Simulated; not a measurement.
Space group Pm-3m (No. 221). a = 4.047 Å, b = 4.047 Å, c = 4.047 Å, α = 90.00°, β = 90.00°, γ = 90.00°
| atom | site | symmetry | x | y | z |
| --- | --- | --- | --- | --- | --- |
| Ti | 3c | 4/mm.m | 0.0000 | 0.5000 | 0.5000 |
| Zn | 1a | m-3m | 0.0000 | 0.0000 | 0.0000 |
| H | 1b | m-3m | 0.5000 | 0.5000 | 0.5000 |

Equation of state of this Ti₃ZnH structure (not necessarily the ground state), with shape and atoms relaxed at each volume where symmetry leaves them free. It has no gap at any of these volumes. All numbers below come from DFT PBE, scalar-relativistic, plane waves, PAW.

Settings: cutoff 420 eV, Γ-centred mesh 10×10×10 on the computed 5-atom cell, Gaussian smearing of 0.10 eV; no spin polarisation.

| V (Å³/atom) | E − E(largest V) (meV/atom) | P (GPa) |
| --- | --- | --- |
| 11.668 | 45.22 | 19.66 |
| 12.066 | 4.21 | 13.57 |
| 12.464 | -22.77 | 8.35 |
| 12.861 | -37.71 | 3.86 |
| 13.259 | -42.31 | 0.00 |
| 13.657 | -38.00 | -3.32 |
| 14.055 | -26.04 | -6.18 |
| 14.585 | 0.00 | -9.38 |

Fit a third-order Birch–Murnaghan equation, E = E0 + (9V0B0/16)·[(x − 1)³B0' + (x − 1)²(6 − 4x)] with x = (V0/V)^(2/3), to E(V).

V0 = 13.26 Å³/atom, B0 = 119 GPa, B0' = 4.0.

The cell was found from a structure generator's guess, not taken from experiment.

Run time: one of the runs behind this, the PBE cell relaxation (5 atoms in its input), took 6.5 s of wall time on one thread of Intel Xeon 6975P-C (Granite Rapids), with a peak memory of 0.43 GiB. Launch command: `dft run input.yaml --threads 1 --pin off --max-ram 3072MiB --backend cpu --events-out ev --progress --plain --runs-dir out`. The host was shared, so the time is rough. The program was a development build.
